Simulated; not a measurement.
Level of theory: DFT PBE, scalar-relativistic, plane waves, PAW. Settings: cutoff 420 eV, Γ-centred meshes spaced at most about 0.3 Å⁻¹, and about 0.25 Å⁻¹ or finer for metals (2π included), Gaussian smearing. No spin polarisation.

Each guess is relaxed in cell and atoms at zero pressure, on a coarse mesh first where it starts far from rest and then on a converged one. The steps can't lower the symmetry of the start, but it can rise. Energies are static (0 K, no zero-point motion).

Two unrelaxed guesses for Ta₅AlN₆:

A.

```
Ta Al N
1.0
     3.36127    0.00000    0.00000
     0.00000    4.75356    0.00000
     0.00000    0.00000   10.08382
Ta Al N
5 1 6
Direct
  0.00000 0.00000 0.00000
  0.00000 0.00000 0.33333
  0.00000 0.00000 0.66667
  0.50000 0.50000 0.83333
  0.50000 0.50000 0.16667
  0.50000 0.50000 0.50000
  0.00000 0.50000 0.33333
  0.00000 0.50000 0.66667
  0.50000 0.00000 0.83333
  0.00000 0.50000 0.00000
  0.50000 0.00000 0.16667
  0.50000 0.00000 0.50000
```

B.

```
Ta Al N
1.0
     5.49643    0.00000    0.00000
    -2.74822    4.76005    0.00000
     0.00000    0.00000    6.15821
Ta Al N
5 1 6
Direct
  0.00000 0.00000 0.00000
  0.33333 0.66667 0.25000
  0.33333 0.66667 0.75000
  0.66667 0.33333 0.25000
  0.66667 0.33333 0.75000
  0.00000 0.00000 0.50000
  0.50000 0.00000 0.00000
  0.50000 0.00000 0.50000
  0.50000 0.50000 0.00000
  0.50000 0.50000 0.50000
  0.00000 0.50000 0.00000
  0.00000 0.50000 0.50000
```

Question: Do they relax into the same structure? If not, which is lower?

Answer: No. A ends lower, by 206 meV/atom. A: Pmmm at 13.4 Å³/atom → Pmmm at 10.5 Å³/atom; B: P6/mmm at 13.4 Å³/atom → P6/mmm at 11.8 Å³/atom. Counting N atoms around Al and Ta (those within 1.25 times the shortest such distance or 1.15 times the sum of covalent radii, 1.27 where that leaves under three; the shortest distance is added where it exceeds 1.18 times the sum of covalent radii), the end of A has Ta 6, Al 6 and the end of B has Ta 6, Al 6 from 2.7 Å. End of A. Conventional cell: a = 2.991 Å, b = 4.350 Å, c = 9.652 Å. Ta on a site of symmetry mmm has 6 N at 2.15–2.17 Å and 12 Ta at 2.99–3.16 Å; around Al lie 4 N at 2.01 Å, 2 N at 2.17 Å, 2 Al at 2.99 Å and 10 Ta at 3.09–3.13 Å; around N on a site of symmetry mm2 lie 2 Al at 2.01 Å and 4 Ta at 2.20–2.30 Å; 5 more sites not described. End of B. Conventional cell: a = 5.333 Å, c = 5.774 Å. Ta on a site of symmetry 6/mmm is surrounded by 6 N at 2.67 Å and 2 Al at 2.89 Å; Al is surrounded by 6 N at 2.67 Å and 2 Ta at 2.89 Å; around N on its first site lie 4 Ta at 2.12 Å, 4 N at 2.67 Å and 2 Ta at 2.67 Å; 2 more sites not described.

Ends held by symmetry can be saddle points. These runs have no spin–orbit coupling, which can matter for Ta.
